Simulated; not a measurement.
The calculation used DFT PBE, scalar-relativistic, plane waves, PAW. The screen uses 420 eV, coarse Γ-centred meshes (up to 0.6 Å⁻¹ on the start cell), Gaussian smearing of 0.2 eV, tolerances of 0.08 eV/Å and 0.8 GPa and 16 steps at most, with the symmetry of each start kept. No spin polarisation. Energies are free energies per atom, good to about 0.1 eV/atom between metallic cells, end volumes are rough, and groups of ends are read at 0.1 Å.

These relaxed cells of B₅Ru₃ both derive from the bcc lattice, more or less distorted, and differ in how B and Ru are arranged on its sites.

Cell 1.

```cif
data_structure
_symmetry_space_group_name_H-M 'P4/mmm'
_symmetry_Int_Tables_number 123
_cell_length_a 2.7341
_cell_length_b 2.7341
_cell_length_c 9.5226
_cell_angle_alpha 90.000
_cell_angle_beta 90.000
_cell_angle_gamma 90.000
_cell_volume 71.18
loop_
_atom_site_label
_atom_site_type_symbol
_atom_site_symmetry_multiplicity
_atom_site_Wyckoff_symbol
_atom_site_fract_x
_atom_site_fract_y
_atom_site_fract_z
_atom_site_occupancy
B1 B 2 g 0.00000 0.00000 0.26495 1
B2 B 1 a 0.00000 0.00000 0.00000 1
B3 B 2 h 0.50000 0.50000 0.37051 1
Ru1 Ru 2 h 0.50000 0.50000 0.14503 1
Ru2 Ru 1 b 0.00000 0.00000 0.50000 1
```

Cell 2.

```cif
data_structure
_symmetry_space_group_name_H-M 'Im-3m'
_symmetry_Int_Tables_number 229
_cell_length_a 5.2827
_cell_length_b 5.2827
_cell_length_c 5.2827
_cell_angle_alpha 90.000
_cell_angle_beta 90.000
_cell_angle_gamma 90.000
_cell_volume 147.42
loop_
_atom_site_label
_atom_site_type_symbol
_atom_site_symmetry_multiplicity
_atom_site_Wyckoff_symbol
_atom_site_fract_x
_atom_site_fract_y
_atom_site_fract_z
_atom_site_occupancy
B1 B 2 a 0.00000 0.00000 0.00000 1
B2 B 8 c 0.25000 0.25000 0.75000 1
Ru1 Ru 6 b 0.50000 0.00000 0.00000 1
```

Q: Which of the two orders is favoured, and by what margin per atom?

A: Cell 1 (P4/mmm) is lower; cell 2 (Im-3m) lies about 0.42 eV/atom higher. Cell 1, 8.9 Å³/atom: around B on a site of symmetry 4mm lie 4 B at 2.18 Å, 5 Ru at 2.24–2.25 Å, 1 B at 2.52 Å and 4 B at 2.73 Å; around B on a site of symmetry 4/mmm lie 8 Ru at 2.38 Å, 2 B at 2.52 Å and 4 B at 2.73 Å; B on a second site of symmetry 4mm is surrounded by 1 Ru at 2.15 Å, 4 B at 2.18 Å, 4 Ru at 2.29 Å, 1 B at 2.47 Å and 4 B at 2.73 Å; around Ru on a site of symmetry 4mm lie 5 B at 2.15–2.25 Å, 4 B at 2.38 Å and 5 Ru at 2.73–2.76 Å; 1 more site not described. Cell 2, 9.2 Å³/atom: B on a site of symmetry m-3m is surrounded by 8 B at 2.29 Å and 6 Ru at 2.64 Å; B on a site of symmetry -3m has 2 B at 2.29 Å, 6 Ru at 2.29 Å and 6 B at 2.64 Å; Ru has 8 B at 2.29 Å, 2 B at 2.64 Å and 4 Ru at 2.64 Å. Another cell of the search lies lower still, by about 0.40 eV/atom.

Cells relaxed within their symmetry can be saddle points. Other orderings may lie lower. Some candidate types were left out of the draw beforehand, so a known form may be missing.

Run times: of two of the runs behind this (PBE cell relaxation; inputs of 8 atoms), the shorter took 7 s of wall time and the longer 24 s, on one thread of Arm Neoverse V2. Launch command: `dft run input.yaml --threads 1 --pin off --max-ram 2560MiB --backend cpu --events-out ev --progress --plain --runs-dir out`. The hosts were shared, so the times are rough. The program was a development build.
